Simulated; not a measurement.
BaTe, relaxed from a wurtzite start to space group P6_3/mmc (read at 0.02 Å)

The computed numbers are results of PBE, scalar-relativistic (no spin polarisation) in a plane-wave PAW code at 420 eV, 8×8×4 k-mesh, Gaussian smearing of 0.05 eV. The datasets are the program's generated set soft_2.

```xyz
4
Lattice="5.9702 0.0000 0.0000 -2.9851 5.1704 0.0000 0.0000 0.0000 7.0024" Properties=species:S:1:pos:R:3 pbc="T T T"
Ba    2.9851    1.7235    0.4383
Ba    0.0000    3.4469    3.9395
Te    2.9851    1.7235    3.9397
Te    0.0000    3.4469    0.4384
```

This is a trial structure: the heavier alkaline earths' oxides and chalcogenides take the rock-salt structure.

The geometry was relaxed with PBE and stays fixed; the gap of the first row includes a band path, the others are on their meshes. A negative pressure means that the level wants a smaller cell.

| level | k-mesh | gap (eV) | P (GPa) | rough cost (core-min) |
| --- | --- | --- | --- | --- |
| PBE | 8×8×4 | 1.96 | 0.0 | – |
| LDA | 8×8×4 | 1.87 | -1.8 | 0.3 |
| HSE06 | 4×4×4 | 2.82 | -0.2 | 3 |
| PBEsol | 8×8×4 | 1.93 | -1.1 | 0.3 |
| r²SCAN | 8×8×4, 500 eV | 2.35 | 0.0 | 0.8 |

Problem. And under PBE with spin–orbit coupling (8×8×4): gap, pressure?

Solution. Gap 1.92 eV, pressure 0.0 GPa; cost of the order of 3 core-minutes.

**Why the levels differ.**

To first order a pressure P at this geometry moves the equilibrium volume by ΔV/V ≈ P/B0, with B0 = 22 GPa from PBE's equation of state: PBEsol −1.05/21.8 = −4.8 %, about 51.4 Å³/atom; LDA −1.82/21.8 = −8.4 %, about 49.5 Å³/atom; HSE06 −0.16/21.8 = −0.7 %, about 53.7 Å³/atom (from 54.04). These are estimates, not relaxations, and those over 6 % overshoot where the cell shrinks, since it stiffens.

The pressures rise from LDA over PBEsol to PBE. The gradient terms favour an uneven density and so weaken the binding; PBEsol's are smaller than PBE's, and LDA has none.

Spin–orbit coupling narrows the gap on the mesh by 0.08 eV: it mixes and splits the levels near the band edges, and the outer parts move into the gap.

HSE06 widens the gap from 2.00 to 2.82 eV (meshes differ): its quarter of short-range exact exchange removes part of the self-interaction that holds occupied states too high in PBE.

Kohn–Sham gaps of semilocal functionals lie under measured ones, often by a third or more.

The hybrid's mesh is coarser. The hybrid's pressure is less tightly converged. Pressures are a third of the stress tensor's trace; costs are rough, on shared cores (Arm Neoverse V2).
